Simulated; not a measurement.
## Equation of state of palladium, simple cubic

Method: DFT, RPBE, plane waves (420 eV) with PAW, scalar-relativistic. The PAW files were generated under PBE, with cores re-solved for the functional.

The cell is scaled uniformly from the relaxed one, with fractional coordinates and shape fixed. Energies are extrapolated to zero smearing, pressures are those at the given smearing. Magnetic state: non-magnetic.

```
V (Å³/atom)  E − E₀ (meV/atom)  P (GPa)
     16.256              111.2    18.78
     16.995               44.1    10.80
     17.734                9.5     4.62
     18.473                0.0    -0.15
     19.212                9.8    -3.82
     19.951               34.4    -6.62
     20.689               70.3    -8.72
```

Question: Fit a third-order Birch-Murnaghan equation.

Answer: V₀ = 18.43 Å³/atom, B₀ = 105 GPa, B₀′ = 5.6.

Timing: 7 timed runs behind this (RPBE equation of state) took 2.1 to 3.2 s of wall time each (median 2.4 s), on 2 threads of Intel Xeon 6975P-C (Granite Rapids). The hosts were shared with other jobs. The program was a development build.
